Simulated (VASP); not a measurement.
Wanted: the native input for a VASP 6.6.1 run.

| Item | Value |
| --- | --- |
| Task | relaxation of cell and atoms |
| Functional | PBE |
| Potentials or basis | VASP PAW PBE potentials, release 64 (Ge_d, Se) |
| Cutoff | 520 eV |
| k mesh | 5 × 5 × 3 |
| Occupations | gaussian, width 0.15 eV |
| Spin | no spin polarisation |
| Further INCAR settings | PREC = Normal; ALGO = Fast; EDIFF = 0.0001; IBRION = 2; EDIFFG = -0.08; NSW = 24; ISIF = 3 |

The structure of GeSe2 lies in POSCAR:

```
GeSe2
1.0
    3.6547680200      0.0000000000      0.0000000000
   -1.8273840100      3.1651219500      0.0000000000
    0.0000000000      0.0000000000      5.9803515400
Ge Se
1 2
Direct
    0.0000000000      0.0000000000      0.0000000000
    0.6666666700      0.3333333300      0.7528510100
    0.3333333300      0.6666666700      0.2471489900
```

The cell was built by a generator and needn't be a form met in nature.

These files were run (other wordings do the same):

INCAR

```
  PREC = Normal
  ENCUT = 520
  EDIFF = 1E-4
  ISMEAR = 0
  SIGMA = 0.15
  LREAL = False
  LASPH = True
  NELM = 60
  ALGO = Fast
  ISIF = 3
  LWAVE = False
  LCHARG = False
  GGA = PE
  IBRION = 2
  NSW = 24
  EDIFFG = -0.08
```

KPOINTS

```
regular mesh
0
Gamma
  5 5 3
```

Potentials or basis: VASP PAW PBE potentials, release 64 (Ge_d, Se).

Run with:

```sh
$ cat potpaw_PBE.64/Ge_d/POTCAR potpaw_PBE.64/Se/POTCAR > POTCAR
$ mpirun -np 1 vasp_std > vasp.out
```

It gave:

```json
{
  "Relaxed volume": "23.62 Å³/atom",
  "Relaxed cell": "a = 3.635 Å, b = 3.635 Å, c = 6.193 Å, α = 90.00°, β = 90.00°, γ = 120.00°",
  "Space group after relaxing (to 0.05 Å)": "P-3m1 (No. 164)",
  "Energy gained by relaxing": "8.3 meV/atom",
  "Ionic steps": "11",
  "Pressure after relaxing": "0.2 GPa",
  "Largest force after relaxing": "0.069 eV/Å",
  "Band gap on the k mesh": "none (metal or under the smearing width)"
}
```

Caveat: the k mesh is coarse (spacing up to 0.40 Å⁻¹), so the values aren't converged; this functional lacks dispersion, which binds the layers, so the pressure and a relaxed spacing across them are unreliable; the relaxation stopped at a loose force limit of 0.08 eV/Å, so its end isn't a converged minimum.

It took 28 s on 1 thread of Intel(R) Xeon(R) 6975P-C (Granite Rapids) (shared host), peak memory 0.14 GiB.
